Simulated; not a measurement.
**zincblende-structured TiO**

The computed numbers are results of PBE+U (U_eff = 3 eV on Ti 3d), scalar-relativistic (collinear spin) in a plane-wave PAW code at 420 eV, 10×10×10 k-mesh, Gaussian smearing of 0.05 eV. The datasets are the program's generated set soft_2.

```xyz
2
Lattice="0.0000 2.4036 2.4036 2.4036 0.0000 2.4036 2.4036 2.4036 0.0000" Properties=species:S:1:pos:R:3 pbc="T T T"
Ti    0.0000    0.0000    0.0000
O     1.2018    1.2018    1.2018
```

The start was a prototype's sites filled with these elements. The Crystallography Open Database lists the compound in space groups C2/m, P-6m2, so this is a trial structure.

Magnetic state: ferromagnetic, site spin moments Ti 1.10 μB.

The cell is relaxed to zero pressure at this level.

The cell has space group F-43m (read at 0.01 Å). In it the stress is 0.58, -0.29, -0.29, 0.00, 0.00, 0.00 GPa, so the shape isn't fully relaxed, and the largest force component 0.000 eV/Å. Each change below starts from this cell, without further relaxation. Stress is in GPa, positive in compression, in the order xx, yy, zz, yz, xz, xy; energies are counted from the cell above and are free energies with the smearing's entropy, which match forces and stress in a metal.

What happens when atom 2 (O) is moved by 0.12 Å along x?

The energy changes by 51.7 meV per cell, and the force on it along the shift is -0.888 eV/Å (−F/u = 7.40 eV/Å²). Stress: 1.20, 0.64, 0.64, -5.24, 0.00, 0.00. Spin moments: Ti 1.07 μB.
| atom | Fx (eV/Å) | Fy | Fz |
| --- | --- | --- | --- |
| Ti1 | 0.888 | 0.000 | 0.000 |
| O2 | -0.888 | 0.000 | 0.000 |
In a harmonic crystal the energy would rise by −½F·u = ½ × 7.40 × 0.12² eV = 53.3 meV, which matches.

A single strain component, atoms carried along, gave the stress -4.19, -3.37, -3.37, 0.00, 0.00, 0.00. Which component, and about how large?

An engineering strain of 3 % in xx; the energy changes by 9.6 meV per cell.

All atoms and the cell are disturbed at random:
```xyz
2
Lattice="0.0377 2.3583 2.3969 2.4155 -0.0091 2.4437 2.4139 2.4035 -0.0075" Properties=species:S:1:pos:R:3 pbc="T T T"
Ti   -0.0131    0.0028    0.0913
O     1.2299    1.1854    1.1170
```
Give the energy change, the stress and the forces.

64.1 meV per cell; stress 3.49, 3.70, -1.54, 0.43, -1.09, 5.40 GPa. Spin moments: Ti 1.06 μB.
```
atom  Fx (eV/Å)      Fy      Fz
 Ti1      0.034   0.109  -0.618
  O2     -0.034  -0.109   0.618
```

With a Hubbard U or exact exchange the result depends on the state in which the open shell ends, and a lower one can't be excluded. The order of the orbitals lowers the symmetry, along an axis that is one of several equivalent ones. Site moments are of spin, integrated over atomic spheres. The moments were started parallel, and the real magnetic order may be another.

Cost: 4 timed runs behind this (inputs of 2 atoms) needed 9.1 s to 2.9 min of wall time each, on 2 threads of Arm Neoverse V1. Launch command: `dft run input.yaml --threads 2 --pin off --max-ram 2662MiB --backend cpu --events-out ev --progress --plain --runs-dir out`. The hosts were shared, so the times are rough. The program was a development build.
